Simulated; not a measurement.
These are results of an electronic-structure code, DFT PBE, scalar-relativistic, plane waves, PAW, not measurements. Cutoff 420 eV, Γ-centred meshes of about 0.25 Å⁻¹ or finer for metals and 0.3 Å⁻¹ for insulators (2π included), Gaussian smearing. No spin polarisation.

This relaxed Bi₄BN₃ cell comes from a structure search over trial cells.

```
B Bi N
1.0
     3.70575   -3.57603    0.00000
     3.70575    3.57603    0.00000
    -0.32994    0.00000    5.70992
B Bi N
1 4 3
Direct
  0.38886 0.38886 0.68306
  0.88651 0.40571 0.58600
  0.40571 0.88651 0.58600
  0.38814 0.38814 0.12195
  0.88937 0.88937 0.13464
  0.32894 0.84304 0.19705
  0.84304 0.32894 0.19705
  0.84105 0.84105 0.52007
```

Question: Does it survive phonon and random-displacement tests?

Answer: As far as tested, yes. The phonons at Γ show no imaginary mode. (Phonon run: 6×6×6 k mesh, Gaussian smearing of 0.10 eV.) After random moves of the atoms it relaxes back. Other q points weren't tested. The optical modes at Γ run from 73 to 446 cm⁻¹. B is surrounded by 5 Bi at 2.51–2.65 Å; around Bi on a site of symmetry 1 lie 2 N at 2.25–2.29 Å, 2 B at 2.62–2.65 Å and 1 N at 2.93 Å; Bi on a site of symmetry m is surrounded by 2 N at 2.38 Å, 1 B at 2.51 Å and 2 N at 2.89 Å; N on a site of symmetry 1 is surrounded by 3 Bi at 2.25–2.38 Å; 2 more sites not described.

Spin–orbit coupling, which can matter for Bi, is left out. Phonons of metals hang on the k mesh and the smearing.

Wall time of the runs, where recorded: PBE cell relaxation (8 atoms), 3.3 min on one thread; PBE phonon run, 7 min on 3 threads. They ran on Intel Xeon Platinum 8375C (Ice Lake). Launch command of the longer: `dft run input.yaml --threads 3 --pin off --max-ram 7680MiB --backend cpu --events-out ev --progress --plain --runs-dir out`. This isn't a like-for-like benchmark. The hosts were shared, so the times are rough. The program was a development build.
